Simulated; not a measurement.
**Band structure of BeTe**

```
CELL_PARAMETERS angstrom
3.99070 0.00000 0.00000
-1.99535 3.45605 0.00000
0.00000 0.00000 6.58567
ATOMIC_POSITIONS crystal
Be 0.33333 0.66667 0.00121
Be 0.66667 0.33333 0.50121
Te 0.33333 0.66667 0.37479
Te 0.66667 0.33333 0.87479
```

Atom numbers follow the list: Be1, Be2, Te3, Te4.

The structure comes from a relaxation in the same program, started in the wurtzite type, and has space group P6_3mc. Whether it is a known phase or the ground state wasn't checked.

Spin–orbit coupling is left out, though it moves levels of the heavy atoms by tenths of an eV or more.

Method: DFT, PBE, all-electron LAPW, scalar-relativistic.

Numerical set-up: a Γ-centred 9×9×5 k mesh, Fermi–Dirac smearing of 0.03 eV, basis error target 1 meV/atom, no spin polarisation.

Points in fractions of the reciprocal vectors of this cell: Γ (0, 0, 0), M (0.5, 0, 0), K (0.333, 0.333, 0), A (0, 0, 0.5), L (0.5, 0, 0.5), H (0.333, 0.333, 0.5). The path joins them by straight lines in the order Γ–M–K–Γ–A–L–H–A–L; legs that retrace an earlier one aren't tabulated. Energies are in eV from the top of the valence band.

Task: Is there a gap, and where are the band edges?

Result: 2.24 eV, indirect from Γ to M (0.5, 0, 0).

Task: List the levels between -14 and 4 eV at the symmetry points.

Result: 
Γ: -12.29, -11.02, -5.54, -1.21 (×2), -0.19, 0.00 (×2), 2.73, 3.40 (×2), 3.46
M: -11.00, -10.52, -5.18, -4.46, -3.77, -2.64, -2.31, -1.19, 2.24, 3.75
K: -10.62 (×2), -4.46, -4.34 (×2), -2.94 (×2), -2.85, 2.37
A: -11.76 (×2), -3.39 (×2), -0.69 (×4), 3.20 (×2)
L: -10.76 (×2), -5.31 (×2), -2.05 (×2), -2.04 (×2), 2.51 (×2), 3.45 (×2)
H: -10.61 (×2), -4.96 (×2), -3.81 (×2), -1.69 (×2), 3.27 (×2)

Timing: the run behind this (4 atoms in its input) took 47 s of wall time on one thread (processor not recorded). The program was a development build.
